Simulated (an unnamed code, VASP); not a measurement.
## One calculation of B, two programs

```xyz
4
Lattice="-1.8781 1.8781 2.5729 1.8781 -1.8781 2.5729 1.8781 1.8781 -2.5729" Properties=species:S:1:pos:R:3 pbc="T T T"
B     0.6261    0.6261    2.5729
B     0.6261   -0.6261    2.5729
B     1.2521    1.2521    0.0000
B    -0.6261    0.6261    2.5729
```

Alike in both runs: task relaxation of cell and atoms; functional PBE; k mesh 6 × 6 × 6; occupations gaussian, width 0.1 eV; no spin polarisation.

```csv
,VASP,unnamed code
version,VASP 6.6.1,unnamed code
potentials or method,"VASP PAW PBE potentials, release 64 (B)","scalar-relativistic, plane waves, PAW"
plane-wave cutoff (eV),600,420
valence electrons in the cell,12,12
```

```tsv
	VASP	unnamed code	unnamed code less VASP
gap on the k mesh at the Fermi level, each at its own relaxed structure (eV)	none	none	-
relaxed volume (Å³/atom)	7.51	6.71	-0.798
relaxed cell length with the largest relative difference (Å)	4.122	3.268	-0.8543
energy change over the relaxation (meV/atom)	-3865	-3311	+553.3
```

A gap of «none» marks a metal or a gap that the smearing closes. One of these differences is far larger than is usual between the two programs; its cause wasn't traced.

Caveats: the k mesh is coarse (spacing up to 0.39 Å⁻¹), so the values aren't converged; the volume moved by over 15 % (VASP).
